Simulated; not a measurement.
The calculation used DFT PBE, scalar-relativistic, plane waves, PAW. Cutoff 420 eV, Γ-centred meshes of about 0.25 Å⁻¹ or finer for metals and 0.3 Å⁻¹ for insulators (2π included), Gaussian smearing. No spin polarisation.

All energies are static (0 K, no zero-point motion).

Compare these two cells of Sn5BiO2, each relaxed at this level.

A.

```
Sn Bi O
1.0
     3.84772    0.00000    0.00000
     0.00000    3.84772    0.00000
     0.00000    0.00000   26.07485
Sn Bi O
10 2 4
Direct
  0.50000 0.00000 0.14269
  0.00000 0.50000 0.05272
  0.50000 0.00000 0.94728
  0.00000 0.50000 0.85732
  0.50000 0.00000 0.62011
  0.50000 0.00000 0.75354
  0.00000 0.50000 0.68972
  0.00000 0.50000 0.37989
  0.00000 0.50000 0.24646
  0.50000 0.00000 0.31028
  0.00000 0.50000 0.53689
  0.50000 0.00000 0.46311
  0.00000 0.00000 0.09726
  0.50000 0.50000 0.09726
  0.50000 0.50000 0.90274
  0.00000 0.00000 0.90274
```

B.

```
Sn Bi O
1.0
     4.09260    0.00000    0.00000
     0.00000    4.09260    0.00000
     0.00000    0.00000   11.40118
Sn Bi O
5 1 2
Direct
  0.50000 0.50000 0.90925
  0.00000 0.00000 0.41546
  0.50000 0.50000 0.58103
  0.50000 0.50000 0.30972
  0.00000 0.00000 0.68210
  0.00000 0.00000 0.11105
  0.00000 0.50000 0.00820
  0.50000 0.00000 0.00820
```

Question: Which form is favoured at zero pressure, and by what margin per atom?

Answer: A is lower, by 102 meV/atom. A has space group P4/nmm (No. 129), 24.1 Å³/atom and no gap on its mesh; B has space group P4mm (No. 99), 23.9 Å³/atom and no gap. Counting Bi or Sn atoms around O (for each partner element, those within 1.25 times its shortest distance or 1.15 times the sum of covalent radii, where it is the nearest in units of that sum or under 1.3), A and B both have O 4. Both come from trial cells of a structure search.

These runs have no spin–orbit coupling, which can matter for Bi. In P4mm an odd number of electrons in the primitive cell allows no gap without spin; a larger cell or a magnetic state could open one. Cells relaxed within their symmetry can be saddle points.

Of two of the runs behind this (PBE cell relaxation; inputs of 8 to 16 atoms), the shorter took 7.7 min of wall time and the longer 8.3 min, on one thread of Intel Xeon 6975P-C (Granite Rapids). Launch command: `dft run input.yaml --threads 1 --pin off --max-ram 2560MiB --backend cpu --events-out ev --progress --plain --runs-dir out`. The hosts were shared, so the times are rough. The program was a development build.
